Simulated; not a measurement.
# Structure optimisation: iron, dhcp

Theory: DFT, LDA (PW92), plane waves (420 eV) with PAW, scalar-relativistic. (PAW data from PBE, frozen cores regenerated.)

k-point mesh 14×14×4, Fermi-Dirac smearing 0.1 eV, no spin polarisation. Cell and atoms relax.

Starting structure:

```yaml
crystal:
  lattice:
    - [2.5537576109, 0.0, 0.0]
    - [-1.2768788055, 2.2116189662, 0.0]
    - [0.0, 0.0, 8.3405723573]
  atoms:
    - { symbol: Fe, position: [0.0, 0.0, 0.0] }
    - { symbol: Fe, position: [0.0, 0.0, 0.5] }
    - { symbol: Fe, position: [0.3333333333, 0.6666666667, 0.25] }
    - { symbol: Fe, position: [0.6666666667, 0.3333333333, 0.75] }
hamiltonian:
  xc: lda
  pseudopotentials:
    kind: paw
    paw:
      Fe: "pseudopotentials/Fe.paw"
basis:
  ecutwfc: 420
  fft_grid_basis: typed
kpoints:
  mp_grid: { grid: [14, 14, 4], shift: [0, 0, 0] }
magnetization:
  spin_polarized: false
scf:
  occupations: { method: fermi_dirac, width: 0.1 }
relax:
  max_steps: 60
  f_tol: 0.01
  cell: {}
output:
  write_density: true
  write_potential: true
  elf: true
  volumetric_format: npy
```

Question: What cell does the relaxation end in?

Answer: P6_3/mmc with a = 2.397 Å, c = 7.715 Å (c/a = 3.218); 9.60 Å³ per atom against 11.78 at the start (-18.5 %).

Question: How much energy does the relaxation gain?

Answer: 362.6 meV per atom.

Spin polarisation is off here; a magnetic state may lie lower.

Timing: the run behind this (4 atoms in its input) took 22 s of wall time on 2 threads (processor not recorded). The program was a development build.
